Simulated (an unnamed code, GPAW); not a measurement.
InBi: GLLB-SC, run from Python

These are simulated results from GPAW 26.7.0, not measurements. The cell was built from a prototype and was relaxed with r2SCAN in plane waves (unnamed code). It may be hypothetical. It is a single sheet, repeated along a and b, with vacuum along c. All runs are without spin polarisation.

The sheet's in-plane cell has a = 4.749 Å, b = 4.749 Å (γ = 120.0°), and its outermost atoms lie 0.83 Å apart along the normal. In is surrounded by 3 Bi at 2.87 Å; Bi is surrounded by 3 In at 2.87 Å.

GLLB-SC is a model potential. Its fundamental gap is the Kohn-Sham gap plus a derivative discontinuity, which the script evaluates at the band edges among the listed k points. Its total energy isn't variational and serves nothing here.

Input script:

```python
import json
from ase import Atoms
from gpaw import GPAW, PW, FermiDirac

atoms = Atoms(['In', 'Bi'],
              cell=[[4.748723, -0.0, -0.0], [-2.374361, 4.112514, -0.0], [-0.0, -0.0, 24.6]],
              scaled_positions=[[0.333333, 0.666667, 0.316381], [0.666667, 0.333333, 0.350286]],
              pbc=True)
calc = GPAW(mode=PW(400), xc='GLLBSC', kpts={'size': (6, 6, 1), 'gamma': True},
            occupations=FermiDirac(0.02), maxiter=100, legacy_gpaw=True, txt='gpaw.txt')
atoms.calc = calc
res = {'energy': atoms.get_potential_energy(force_consistent=True)}
res['electrons'] = calc.get_number_of_electrons()
res['k'] = calc.get_ibz_k_points().tolist()
res['levels'] = [calc.get_eigenvalues(kpt=i).tolist() for i in range(len(res['k']))]
points = [[0.0, 0.0, 0.0], [0.5, 0.0, 0.0], [0.333333, 0.333333, 0.0]]
bands = calc.fixed_density(kpts=points, symmetry='off', nbands=round(res['electrons']) // 2 + 6, convergence={'bands': -2}, txt='bands.txt')
res['points'] = [bands.get_eigenvalues(kpt=i).tolist() for i in range(len(points))]
homo, lumo = bands.get_homo_lumo()
potential = calc.hamiltonian.xc.response.calculate_discontinuity_potential(homo, lumo)
res['discontinuity'] = bands.hamiltonian.xc.response.calculate_discontinuity(potential)
json.dump(res, open('results.json', 'w'))
print('free energy (eV):', round(res['energy'], 5))
```

Command: `python run.py`.

The log gpaw.txt, trimmed of paths, versions and times, then the last line on the terminal. An iter line gives the energy in eV and the logarithms of the changes of orbitals (plane waves alone) and density (c: converged):

```
___ ___ ___ _ _ _
 |   |   |_  | | | |

 | | | | | . | | | |

 |__ |  _|___|_____|  26.7.0
 |___|_|

Input parameters:
  kpts: {gamma: True,
         size: (6, 6, 1)}
  maxiter: 100
  mode: {ecut: 400.0,
         name: pw}
  occupations: {fixmagmom: False,
                name: fermi-dirac,
                width: 0.02}
  xc: GLLBSC

System changes: positions, numbers, cell, pbc, initial_charges, initial_magmoms

Initialize ...

species:
  In:
    name:    Indium
    Z:       49.0
    valence: 13
    core:    36
    charge:  0.0  # [|e|]
    compensation charges:
      type: gauss
      rc: 0.36  # [Å]
      lmax: 2
    cutoffs:
      filter: 2.09  # [Å]
      core: 2.48  # [Å]
    projectors
    | kind |    occ | energy [eV] | rcut [Å] |

    |------|--------|-------------|----------|

    |   5s |  2.000 |      -8.515 |    1.185 |

    |   5p |  1.000 |      -2.998 |    1.244 |

    |   4d | 10.000 |     -19.723 |    1.148 |

    |    s |        |      18.697 |    1.185 |

    |    p |        |      24.213 |    1.244 |

    |    d |        |       7.489 |    1.148 |

    Using partial waves for In as LCAO basis

  Bi:
    name:    Bismuth
    Z:       83.0
    valence: 15
    core:    68
    charge:  0.0  # [|e|]
    compensation charges:
      type: gauss
      rc: 0.38  # [Å]
      lmax: 2
    cutoffs:
      filter: 2.23  # [Å]
      core: 2.33  # [Å]
    projectors
    | kind |    occ | energy [eV] | rcut [Å] |

    |------|--------|-------------|----------|

    |   6s |  2.000 |     -15.926 |    1.286 |

    |   6p |  3.000 |      -6.531 |    1.275 |

    |   5d | 10.000 |     -28.645 |    1.349 |

    |    s |        |      11.285 |    1.286 |

    |    p |        |      20.681 |    1.275 |

    |    d |        |      -1.433 |    1.349 |

    Using partial waves for Bi as LCAO basis

Reference energy: -744600.623938  # eV

Spin-paired calculation

Convergence criteria:
 Maximum [total energy] change in last 3 cyles: 0.0005 eV / valence electron
 Maximum integral of absolute [dens]ity change: 0.0001 electrons / valence electron
 Maximum integral of absolute [eigenst]ate change: 4e-08 eV^2 / valence electron
 Maximum number of scf [iter]ations: 100
 (Square brackets indicate name in SCF output, whereas a 'c' in
 the SCF output indicates the quantity has converged.)

Symmetries present (total): 1

  ( 1  0  0)
  ( 0  1  0)
  ( 0  0  1)

36 k-points: 6 x 6 x 1 Monkhorst-Pack grid + [1/12,1/12,0.000000]
20 k-points in the irreducible part of the Brillouin zone
       k-points in crystal coordinates                weights
   0:     0.00000000    0.00000000    0.00000000          1/36
   1:     0.00000000    0.16666667    0.00000000          2/36
   2:     0.00000000    0.33333333    0.00000000          2/36
   3:     0.00000000    0.50000000    0.00000000          1/36
   4:     0.16666667   -0.33333333    0.00000000          2/36
   5:     0.16666667   -0.16666667    0.00000000          2/36
   6:     0.16666667    0.00000000    0.00000000          2/36
   7:     0.16666667    0.16666667    0.00000000          2/36
   8:     0.16666667    0.33333333    0.00000000          2/36
   9:     0.16666667    0.50000000    0.00000000          2/36
          ...
  19:     0.50000000    0.50000000    0.00000000          1/36

Wave functions: Plane wave expansion
  Cutoff energy: 400.000 eV
  Number of coefficients (min, max): 8707, 8760
  Pulay-stress correction: 0.000000 eV/Ang^3 (de/decut=0.000000)
  Using FFTW library
  ScaLapack parameters: grid=1x1, blocksize=None
  Wavefunction extrapolation:
    Improved wavefunction reuse through dual PAW basis

Occupation numbers: Fermi-Dirac:
  width: 0.0200  # eV

Eigensolver
   Davidson(niter=2)

Densities:
  Coarse grid: 24*24*120 grid
  Fine grid: 48*48*240 grid
  Total Charge: 0.000000

Density mixing:
  Method: separate
  Backend: msr1
  Linear mixing parameter: 0.05
  old densities: 10
  Width of damping distribution: 1.1
  Damping of long wavelength oscillations: 20

Hamiltonian:
  XC and Coulomb potentials evaluated on a 48*48*240 grid
  Using the GLLBSC Exchange-Correlation functional
  External potential:
    NoExternalPotential

XC parameters: GLLBSC functional being used consists of
  -----------------------------------------------------------------------
  | Weight | Module     | Description                                   |

  -----------------------------------------------------------------------
  |  1.000 | SCREENING  | GGA_X_PBE_SOL with 2 nearest neighbor stencil |

  |  1.000 | RESPONSE   | eps=0.0500 eV                                 |

  |  1.000 | XC         | GGA_C_PBE_SOL with 2 nearest neighbor stencil |

  -----------------------------------------------------------------------

Total number of cores used: 1

Number of atoms: 2
Number of atomic orbitals: 18
Number of bands in calculation: 18
Number of valence electrons: 28
Bands to converge: occupied

... initialized

Initializing position-dependent things.

Density initialized from atomic densities
Creating initial wave functions:
  18 bands from LCAO basis set
Positions:
   0 In    -0.000002    2.741677    7.782973    ( 0.0000,  0.0000,  0.0000)
   1 Bi     2.374364    1.370837    8.617036    ( 0.0000,  0.0000,  0.0000)

Unit cell:
           periodic     x           y           z      points  spacing
  1. axis:    yes    4.748723   -0.000000   -0.000000    24     0.1714
  2. axis:    yes   -2.374361    4.112514   -0.000000    24     0.1714
  3. axis:    yes   -0.000000   -0.000000   24.600000   120     0.2050

  Lengths:   4.748723   4.748722  24.600000
  Angles:   90.000000  90.000000 119.999999

Effective grid spacing dv^(1/3) = 0.1908

iter:   1    -8.054762
iter:   2    -7.819343   -1.32  -1.28
iter:   3    -7.519340   -2.16  -1.32
iter:   4    -7.277958   -2.10  -1.52
iter:   5    -7.235337   -2.60  -1.84
iter:   6    -7.196768   -3.21  -2.16
iter:   7    -7.183544   -3.54  -2.21
iter:   8    -7.182114   -3.84  -2.39
iter:   9    -7.184999c  -3.86  -2.60
iter:  10    -7.186794c  -4.72  -3.32
iter:  11    -7.187268c  -4.64  -3.17
iter:  12    -7.187352c  -5.38  -3.46
iter:  13    -7.187556c  -5.78  -4.24c
iter:  14    -7.187746c  -6.04  -4.59c
iter:  15    -7.187857c  -6.31  -4.63c
iter:  16    -7.187908c  -6.65  -4.82c
iter:  17    -7.188031c  -6.91  -5.04c
iter:  18    -7.187958c  -7.31  -5.33c
iter:  19    -7.188004c  -7.61c -5.26c

Converged after 19 iterations.

Energy contributions relative to reference atoms: (reference = -744600.623938)

Kinetic:        +46.636899
Potential:      -43.163796
External:        +0.000000
XC:              -9.682494
Entropy (-ST):   -0.000011
Local:           -0.978607
SIC:             +0.000000
--------------------------
Free energy:     -7.188010
Extrapolated:    -7.188004

GLLBSC response reference energy: -3.67020 eV (from HOMO)

Showing only first 2 kpts
 Kpt  Band  Eigenvalues  Occupancy
  0    12     -3.67031    1.99941
  0    13     -3.67029    1.99941
  0    14     -3.35883    0.00117
  0    15     -0.71498    0.00000

  1    12     -4.79046    2.00000
  1    13     -4.03913    2.00000
  1    14     -2.04594    0.00000
  1    15     -0.75752    0.00000

Fermi level: -3.50763

Gap: 0.311 eV
Transition (v -> c):
  (s=0, k=0, n=13, [0.00, 0.00, 0.00]) -> (s=0, k=0, n=14, [0.00, 0.00, 0.00])
No difference between direct/indirect transitions

free energy (eV): -7.18801
```

The gap in the log is over the mesh alone; results.json adds the listed points. GLLB-SC gives a gap of 0.49 eV (0.311 eV Kohn-Sham over the listed points plus 0.181 eV discontinuity). On the same cell, plane-wave PBE (unnamed code, 6×6×1 k points and the special points) gives a gap of 0.19 eV and r2SCAN a gap of 0.45 eV; on shared hosts these took about 7.2 and 18 core-seconds on the 2-atom cell. Spin-orbit coupling, left out in all these runs, can cut or reorder the gap by tenths of an eV, up to about 1 eV with Pb or Bi.

Spin-orbit coupling is left out; in compounds of Pb, Bi, Tl or Hg it can lower a gap by up to about 1 eV, split its edges or invert the bands.
